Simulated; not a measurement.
All numbers below come from DFT PBE, scalar-relativistic, plane waves, PAW. All cells share a 420 eV cutoff and Γ-centred k meshes spaced at most about 0.3 Å⁻¹ (about 0.25 or finer for metals, 2π included). No spin polarisation.

The zero of energy is the elements' standard structures at the same level; no fitted shifts are applied.

Temperature and zero-point effects are left out. Spin–orbit coupling, which can matter for W, is left out.

Other known phases may be missing.

Formation energies in the Rb–W system:

| phase | lowest cell reached from | ΔE_f (eV/atom) |
| --- | --- | --- |
| Rb | the element | -0.002 |
| W | the element | 0.000 |
| Rb3W | Cu3Au (L1_2) type (Pm-3m) | 2.056 |
| Rb2W | ordered superstructure of sc | 2.063 |
| RbW | FeS type (P4/nmm), changed on relaxing | 2.077 |
| RbW2 | MoSi2 (C11b) type (I4/mmm) | 1.288 |
| RbW3 | AlF3 type (R-3c) | 1.995 |
| RbW6 | PrB6 type (Pm-3m) | 2.288 |

The lowest database cell of Rb (-0.002) lies slightly below the reference, hence the non-zero entry.

Q: Which phases lie on the convex hull?

A: Only the elements.

Q: Into what does RbW6 decompose, and with what gain?

A: Into 14.3 % Rb + 85.7 % W by atoms, gaining 2.29 eV/atom.

Q: Into what does Rb3W decompose, and with what gain?

A: Into 75.0 % Rb + 25.0 % W by atoms, gaining 2.06 eV/atom.

Some candidate types were left out of the draw beforehand, so a known form may be missing.
